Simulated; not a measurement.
# One input, then a changed one: Si (hcp type)

First run: DFT, r2SCAN, all-electron LAPW, scalar-relativistic.

Command: `dft run input.yaml --threads 1 --pin off --max-ram 2048MiB --backend cpu --events-out ev --progress --plain --runs-dir out` It took 27 s on 1 thread of Arm Neoverse V2 (shared host), peak memory 0.52 GiB.

```yaml
crystal:
  lattice:
    - [2.8359687699, 0.0, 0.0]
    - [-1.417984385, 2.4560209991, 0.0]
    - [0.0, 0.0, 4.5942694073]
  atoms:
    - { symbol: Si, position: [0.2533333333, 0.6266666667, 0.19] }
    - { symbol: Si, position: [0.7466666667, 0.3733333333, 0.81] }
kpoints:
  mp_grid: { grid: [12, 12, 7] }
scf:
  occupations: { method: fermi_dirac, width: 0.05 }
hamiltonian:
  xc: r2scan
  pseudopotentials: { kind: all_electron, lapw: { basis_error: 0.001 } }
output:
  forces: true
  stress: true
  eigenvalues: true
  populations: true
```

The cell is a prototype at a set volume, not relaxed; it needn't be the stable phase.

This run: one bond, the shortest of the undistorted cell, set to 2.144 Å.

It converges in 7 SCF iterations at a pressure of 7.95 GPa, largest force 3.703 eV/Å.

A second input differs as follows:

```diff
   atoms:
-    - { symbol: Si, position: [0.2533333333, 0.6266666667, 0.19] }
+    - { symbol: Xx, position: [0.2533333333, 0.6266666667, 0.19] }
   occupations: { method: fermi_dirac, width: 0.05 }
+  max_iter: 50
 hamiltonian:
```

Q: What is wrong with it, and what does the program do?

A: The change was made to test an unknown element. The run is refused before any iteration. The log ends:
```
Error: YAML parse error: error: line 7 column 17: `Xx` is not an element symbol (H … Og, case-exact)
 --> <input>:7:17
  |
5 |     - [0.0, 0.0, 4.5942694073]
6 |   atoms:
7 |     - { symbol: Xx, position: [0.2533333333, 0.6266666667, 0.19] }
  |                 ^ `Xx` is not an element symbol (H … Og, case-exact)
8 |     - { symbol: Si, position: [0.7466666667, 0.3733333333, 0.81] }
9 | kpoints:
  |
```
